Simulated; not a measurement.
Input

```yaml
crystal:
  lattice:
    - [0.0, 2.1031672736, 2.1031672736]
    - [2.1031672736, 0.0, 2.1031672736]
    - [2.1031672736, 2.1031672736, 0.0]
  atoms:
    - { symbol: W, position: [0.0, 0.0, 0.0] }
hamiltonian:
  xc: revpbe
  pseudopotentials:
    kind: paw
    paw:
      W: "pseudopotentials/W.paw"
basis:
  ecutwfc: 420
  fft_grid_basis: typed
kpoints:
  mp_grid: { grid: [15, 15, 15], shift: [0, 0, 0] }
magnetization:
  spin_polarized: false
scf:
  occupations: { method: fermi_dirac, width: 0.1 }
  lower_state_search: "off"
output:
  stress: true
  write_density: true
  write_potential: true
  elf: true
  volumetric_format: npy
```

Terminal output

```
Engine: dft, x86_64-unknown-linux-gnu
Pseudopotentials: kind: paw
Pseudopotential: W, paw, valence charge 14, recommended cutoff 420 eV (normal) 
Functional definition: revPBE
  parameter kappa = 1.245
  parameter beta = 0.06672455060314922
  exchange = pbe_x(kappa = kappa, mu = beta*pi^2/3)
  correlation = pbe_c(beta = beta)
Crystal: 1 atoms, lattice volume = 18.606 Å³
Basis set: ecut = 420 eV, 339 PW (Γ)
Bands: 11, of which v1, the nominal top of the filled ones, is band 7 counted from 1 (6 counted from 0)
Symmetry: 48 space group operations
Space group: Fm-3m (ITA 225), of the structure as read, at distance tolerance 2.6e-5 Å
k-points: 120 of 3375
Non-local potential: W, projectors of the file, l = 0: 3, l = 1: 2, l = 2: 2, l = 3: 1
PAW form: soft (Blöchl's): semilocal exchange-correlation on the pseudo side does not see the compensation charge
PAW frozen core: W, regenerated for the run's functional, and the local potential with it (the file was generated under x = pbe(κ = 0.804, μ = 0.2195149727645171), c = pbe(β = 0.06672455060314922))
PAW one-centre angular grid: W, 590 points (default); XC on 64 Gauss nodes
Initial density: superposition of atomic densities (neutral atoms: chi_scale 0, normalization atom), corrected by the library's trained network
Initial wavefunctions: pseudopotential atomic-orbital guess
Functional: x = revpbe(κ = 1.245, μ = 0.2195149727645171), c = pbe(β = 0.06672455060314922)
SCF iter   1: F=—  HF=-10393.255034 eV  |F-HF|=—  |Δ(HF+E_count)|=         —  Δρ=2.17e-3  dr2=6.48e-4  ethr=1.77e-3  ⟨swp⟩=5.1  Hψ=7110  notcnv=0
SCF iter   2: F=—  HF=-10393.254884 eV  |F-HF|=—  |Δ(HF+E_count)|=   1.50e-4  Δρ=1.40e-3  dr2=3.07e-4  ethr=4.63e-6  ⟨swp⟩=1.8  Hψ=2590  notcnv=0
SCF iter   3: F=—  HF=-10393.254855 eV  |F-HF|=—  |Δ(HF+E_count)|=   2.94e-5  Δρ=2.07e-4  dr2=3.37e-6  ethr=2.19e-6  ⟨swp⟩=2.0  Hψ=1643  notcnv=0
SCF iter   4: F=—  HF=-10393.254854 eV  |F-HF|=—  |Δ(HF+E_count)|=   1.15e-6  Δρ=5.01e-5  dr2=2.88e-7  ethr=2.40e-8  ⟨swp⟩=2.0  Hψ=2159  notcnv=0
iter 5 did not close the SCF: its close was put off for the readings that it lacked (scf_convergence_deferred on its scf_iter line)
SCF iter   5: F=-10393.254854 eV  HF=-10393.254854 eV  |F-HF|=2.76e-8  |Δ(HF+E_count)|=   9.31e-8  Δρ=2.09e-5  dr2=4.01e-8  ethr=2.06e-9  ⟨swp⟩=2.7  Hψ=2036  notcnv=0
SCF iter   6: F=-10393.254854 eV  HF=-10393.254854 eV  |F-HF|=3.71e-10  |Δ(HF+E_count)|=   1.57e-8  Δρ=2.71e-6  dr2=6.72e-10  ethr=2.86e-10  ⟨swp⟩=5.1  Hψ=6985  notcnv=0
SCF 1 converged in 6 iterations: F = -10393.254854 eV  dr2 = 6.72e-10
SCF converged after 6 iterations
Free energy (F): -10393.254854 eV
Harris-Foulkes:  -10393.254854 eV  (|F-HF|=3.71e-10)
Internal energy: -10393.209405 eV  (E = F + TS)
E sigma→0 (E₀):  -10393.232129 eV
Entropy (-TS):   -0.045449 eV (-45.449 meV/atom)
Fermi energy:    18.481976 eV
--- Per-component energies (eV) ---
  E_band       = -131.727002
  E_kinetic    = 443.699457
  E_local      = -709.865629  (includes V_loc(G=0)·N_el)
  E_nonlocal   = -0.272525
  E_hartree    = 246.981190
  E_xc         = -264.718588
  E_vxc        = -235.408395  (∫ρ·V_xc dr)
  E_paw        = -8570.864905  (= ΣΔE_a)
  E_vpaw       = -123.842863  (= ΣTr[D̂ρ^β])
  E_aug_tail   = -0.000058  (compensation charges beyond the density's cutoff)
  E_ewald      = -1538.155844
  E_core_change = -0.012503  (= ΣΔE_core)
  E_smearing   = -0.045449  (= −TS)
  E_closure    = 0.000000  (closes the sum)
  Σ components = -10393.254854   (vs F -10393.254854, Δ=0.00e0)
--- Stress (GPa, compression-positive) ---
      -24.856065       0.000000       0.000000
        0.000000     -24.856065       0.000000
        0.000000      -0.000000     -24.856065
  P = ⅓ Tr σ = -24.8561 GPa (-248.561 kbar)
--- Band table (eV; the first three rows and the last of 120) ---
  k-point 0: bands = ["-55.4140", "-19.2125", "-19.2125", "-19.2125", "10.1265", "18.0201", "18.0201", "18.0201", "20.6344", "20.6344", "31.0203"]
  k-point 1: bands = ["-55.4115", "-19.2461", "-19.2170", "-19.2170", "10.2951", "17.8957", "18.0977", "18.0977", "20.5707", "20.5707", "31.3484"]
  k-point 2: bands = ["-55.4042", "-19.3404", "-19.2296", "-19.2296", "10.7791", "17.5882", "18.2848", "18.2848", "20.4513", "20.4513", "32.1739"]
  k-point 119: bands = ["-55.3353", "-19.7195", "-19.6858", "-19.4839", "15.3128", "16.3720", "16.9389", "19.6701", "23.1317", "26.5567", "27.7457"]
```

Command:

```sh
dft run input.yaml --threads 2 --pin off --max-ram 5120MiB --backend cpu --events-out ev --progress --plain --runs-dir out
```

On 2 threads of Intel(R) Xeon(R) 6975P-C (Granite Rapids) (shared host) this took about 0.96 s of wall time and 1.6 s of CPU time.
